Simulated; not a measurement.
# Relaxing an invented TiBr2 structure

All numbers below come from DFT PBE, scalar-relativistic, plane waves, PAW. Cutoff 420 eV, Gaussian smearing, Γ-centred meshes. Cell and atoms relax first on a coarse mesh and then on a finer one. In between, the cell is made exact in the group found at 0.06 Å. In metals the finer mesh still leaves noise of several meV/atom or more. The steps can't lower the symmetry of their start. Collinear spin, starting moments Ti 1.0 μB.

The guess for TiBr2 was made by a generator: random cell by space group and Wyckoff sites (P4mm, No. 99). Lengths were set from tabulated atomic sizes, so they are only a guess.

```
Ti Br
1.0
     4.25016    0.00000    0.00000
     0.00000    4.25016    0.00000
     0.00000    0.00000    4.65181
Ti Br
1 2
Direct
  0.00000 0.00000 0.26929
  0.50000 0.50000 0.42923
  0.50000 0.50000 0.03481
```

Formation energies are uncorrected and refer to the elements' standard structures at the same level. The references include crystalline Br.

**Question.** Describe the relaxed structure.

**Answer.** The symmetry goes from P4mm (No. 99) to P4/mmm (No. 123). The volume per atom stays near 28.0 Å³. The shortest distance goes from 1.83 Å (Br–Br) to 2.80 Å (Ti–Br). The energy falls by about 3.7 eV/atom (the start's value is from the coarse mesh). The end is written in a standard setting, so origin, axes and order of atoms can differ from the start's. Conventional cell: a = 3.259 Å, c = 7.906 Å. Ti has 8 Br at 2.80 Å and 4 Ti at 3.26 Å; Br is surrounded by 4 Ti at 2.80 Å and 5 Br at 3.19–3.26 Å.

```cif
data_structure
_symmetry_space_group_name_H-M 'P4/mmm'
_symmetry_Int_Tables_number 123
_cell_length_a 3.2594
_cell_length_b 3.2594
_cell_length_c 7.9059
_cell_angle_alpha 90.000
_cell_angle_beta 90.000
_cell_angle_gamma 90.000
_cell_volume 83.99
loop_
_atom_site_label
_atom_site_type_symbol
_atom_site_symmetry_multiplicity
_atom_site_Wyckoff_symbol
_atom_site_fract_x
_atom_site_fract_y
_atom_site_fract_z
_atom_site_occupancy
Ti1 Ti 1 a 0.00000 0.00000 0.00000 1
Br1 Br 2 h 0.50000 0.50000 0.20186 1
```

**Question.** Give its energy and gap.

**Answer.**

* Formation energy: −0.86 eV/atom
* Gap on the 14×14×6 mesh of the 3-atom cell: 0 eV (a metal)
* Net moment per atom: 0.17 μB
* Moment by site: Ti 0.4 μB

The last run used collinear spin and Gaussian smearing of 0.10 eV. Weakly bound directions are ill-defined at this level, which has no dispersion term. In such compounds of Ti a zero gap at this level may well be an artefact, since no Hubbard U is applied. The reference form of Br is held partly by dispersion forces, which this level lacks. The magnetic state reached may not be the lowest. A structure relaxed within its symmetry needn't be a true minimum. Another cell of TiBr2 relaxed alike but without spin, in P-6m2, lies 270 meV/atom lower, so this cell isn't the stable form at this level. Site moments count only spheres around the atoms; the net moment includes the space between them.

Wall time of the runs with 3 atoms in the input, where recorded: PBE single point, 13 s; PBE cell relaxation (4 runs), 28 s to 2.5 min each. They ran on one thread of Arm Neoverse V2. Launch command: `dft run input.yaml --threads 1 --pin off --max-ram 2560MiB --backend cpu --events-out ev --progress --plain --runs-dir out`. The times give a sense of scale, and aren't a controlled comparison. The hosts were shared with other jobs. The program was a development build.
